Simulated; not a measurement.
All numbers below come from DFT PBE, scalar-relativistic, plane waves, PAW. Settings: cutoff 420 eV, Γ-centred meshes spaced at most about 0.3 Å⁻¹, and about 0.25 Å⁻¹ or finer for metals (2π included), Gaussian smearing. Spin is collinear.

Each guess is relaxed in cell and atoms at zero pressure, on a coarse mesh first where it starts far from rest and then on a converged one. The steps can't lower the symmetry of the start, but it can rise. Energies are static (0 K, no zero-point motion).

Two unrelaxed guesses for Ti₂TeAs₂:

A.

```xyz
5
Lattice="4.2507 0.0000 0.0000 -2.1253 3.6812 0.0000 0.0000 0.0000 6.8483" Properties=species:S:1:pos:R:3 pbc="T T T"
Ti    0.0000    2.4541    3.4242
Ti    2.1254    1.2270    3.4242
Te    0.0000    0.0000    0.0000
As    0.0000    2.4541    0.0000
As    2.1254    1.2270    0.0000
```

B.

```xyz
5
Lattice="-1.9594 1.9594 6.1502 1.9594 -1.9594 6.1502 1.9594 1.9594 -6.1502" Properties=species:S:1:pos:R:3 pbc="T T T"
Ti    0.0000    1.9594    0.0000
Ti    1.9594    0.0000    0.0000
Te    0.0000    0.0000    0.0000
As    0.0000    0.0000    4.3421
As    0.0000    0.0000    7.9584
```

Question: Which guess leads to the lower structure, and by how much?

Answer: B ends lower, by 0.59 eV/atom. A: P6/mmm at 21.4 Å³/atom → P6/mmm at 24.5 Å³/atom; B: I4/mmm at 18.9 Å³/atom → I4/mmm at 24.1 Å³/atom. Counting As or Te atoms around Ti (for each partner element, those within 1.25 times its shortest distance or 1.15 times the sum of covalent radii, where it is the nearest in units of that sum or under 1.3; a plus sign parts groups by distance over the sum of covalent radii), the end of A has Ti 2 and the end of B has Ti 2+4. The end of B holds As–As pairs (shortest 2.50 Å); in the end of A the shortest As–As distance is 3.07 Å. End of A. Conventional cell: a = 5.311 Å, c = 5.011 Å. Around Ti lie 2 As at 2.51 Å and 3 Ti at 3.07 Å; around Te lie 6 As at 3.07 Å; As has 2 Ti at 2.51 Å, 3 As at 3.07 Å and 3 Te at 3.07 Å. End of B. Conventional cell: a = 5.152 Å, c = 9.069 Å. Ti is surrounded by 2 Te at 2.58 Å and 4 As at 2.86 Å; around Te lie 4 Ti at 2.58 Å and 2 As at 3.28 Å; around As lie 1 As at 2.50 Å, 4 Ti at 2.86 Å and 1 Te at 3.28 Å.

Ends held by symmetry can be saddle points. Neither end is the lowest form computed: that has space group R3m (No. 160) and lies 0.58 eV/atom below the better end. No dispersion correction is applied, so the spacing and binding between layers, chains or molecules are poorly described (I4/mmm), and this can change margins and order among such cells. Spin–orbit coupling, which can matter for Te, is left out. The magnetic state reached may not be the lowest. Some candidate types were left out of the draw beforehand, so a known form may be missing.
